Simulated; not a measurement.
# CdO (CsCl type): a single-point run

Aim: a sound single-point run of CdO (CsCl type). The structure is shown as the input types it.

Method: DFT, PBE, all-electron PAW with datasets made for the crystal, scalar-relativistic.

1 further run of the same task is left out (set aside as unsound or not needed).

## (1) The structure to begin with

It takes space group P4/mmm (No. 123, tetragonal). The conventional cell has a = 2.334 Å, b = 2.334 Å, c = 2.369 Å, α = 90.00°, β = 90.00°, γ = 90.00°. Cd (site symmetry 4/mmm) is surrounded by 8 O at 2.03 Å and 6 Cd at 2.33 to 2.37 Å. Around O (site symmetry 4/mmm) lie 8 Cd at 2.03 Å.

As a file:

```
Cd O
1.0
     2.33438    0.00000    0.00000
     0.00000    2.33438    0.00000
     0.00000    0.00000    2.36949
Cd O
1 1
Direct
  0.00000 0.00000 0.00000
  0.50000 0.50000 0.50000
```

## (2) Running it

Input file input.yaml:

```yaml
crystal:
  lattice:
    - [2.3343842, 0.0, 0.0]
    - [0.0, 2.3343842, 0.0]
    - [0.0, 0.0, 2.36948736]
  atoms:
    - { symbol: Cd, position: [0.0, 0.0, 0.0] }
    - { symbol: O, position: [0.5, 0.5, 0.5] }
kpoints:
  mp_grid: { grid: [13, 13, 13] }
scf:
  occupations: { method: fermi_dirac, width: 0.03 }
  max_iter: 50
hamiltonian:
  xc: pbe
  pseudopotentials: { kind: all_electron, datasets: crystal }
output:
  forces: true
  stress: true
  eigenvalues: true
  efg: { contact_densities: true }
```

The run is started by

```
> dft run input.yaml --threads 1 --pin off --max-ram 2048MiB --backend cpu --events-out ev --progress --plain --runs-dir out
```

**Question.** How will this run end, and is anything wrong with its input?

The program finished normally, with warnings (crystal datasets made, gradients without spin orbit). It gives a pressure of 432 GPa, which is large; a structure far from rest gives such values too, whatever the setting.

All distances are much too short, so cores begin to overlap. The shortest distance in the input is 2.03 Å, between atoms 1 (Cd) and 2 (O).

What to do: restore the intended size.

Time and hardware: of two timed runs behind this (inputs of 2 atoms), the shorter took 18 s of wall time and the longer 25 s, on one thread of Arm Neoverse V1. The hosts were shared, and the program was a development build.
